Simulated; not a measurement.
Theory: DFT PBE, scalar-relativistic, plane waves, PAW. All cells share a 420 eV cutoff and Γ-centred k meshes spaced at most about 0.3 Å⁻¹ (about 0.25 or finer for metals, 2π included). No spin polarisation in the final relaxations.

All energies are static (0 K, no zero-point motion).

Compare these two cells of Ga2AsN, each relaxed at this level.

A.

```yaml
crystal:
  lattice:
    - [3.63997, 0.00000, 0.00000]
    - [0.00000, 3.63997, 0.00000]
    - [0.00000, 0.00000, 5.15860]
  atoms:
    - { symbol: Ga, position: [0.50000, 0.00000, 0.69800] }
    - { symbol: Ga, position: [0.00000, 0.50000, 0.30200] }
    - { symbol: As, position: [0.00000, 0.00000, 0.00000] }
    - { symbol: N, position: [0.50000, 0.50000, 0.50000] }
```

B.

```yaml
crystal:
  lattice:
    - [1.65017, 0.95273, 6.16944]
    - [-1.65017, 0.95273, 6.16944]
    - [0.00000, -1.90545, 6.16944]
  atoms:
    - { symbol: Ga, position: [0.76868, 0.76868, 0.76868] }
    - { symbol: Ga, position: [0.23132, 0.23132, 0.23132] }
    - { symbol: As, position: [0.00000, 0.00000, 0.00000] }
    - { symbol: N, position: [0.50000, 0.50000, 0.50000] }
```

Problem. Which form is favoured at zero pressure, and by what margin per atom?

Solution. A is lower, by 0.33 eV/atom. A has As and N ordered on zinc blende sites, space group P-4m2 (No. 115), 17.1 Å³/atom and no gap on its mesh; B has As and N ordered on rock salt sites, space group R-3m (No. 166), 14.5 Å³/atom and no gap. Counting As or N atoms around Ga (for each partner element, those within 1.25 times its shortest distance or 1.15 times the sum of covalent radii, where it is the nearest in units of that sum or under 1.3), A has Ga 4 and B has Ga 6. The lower one is the more open, so pressure narrows the difference. In A, Ga has 2 N at 2.09 Å and 2 As at 2.40 Å; As has 4 Ga at 2.40 Å; N has 4 Ga at 2.09 Å. In B, Ga is surrounded by 3 N at 2.25 Å and 3 As at 2.68 Å; around As lie 6 Ga at 2.68 Å; around N lie 6 Ga at 2.25 Å. Both come from invented guesses.

The zero gap of P-4m2 may come from the functional, which often closes small gaps. Cells relaxed within their symmetry can be saddle points.

Of two of the runs behind this (PBE cell relaxation; inputs of 4 atoms), the shorter needed 49 s of wall time and the longer 2.6 min, on one thread of Intel Xeon 6975P-C (Granite Rapids). Launch command: `dft run input.yaml --threads 1 --pin off --max-ram 2560MiB --backend cpu --events-out ev --progress --plain --runs-dir out`. The hosts were shared, and the program was a development build.
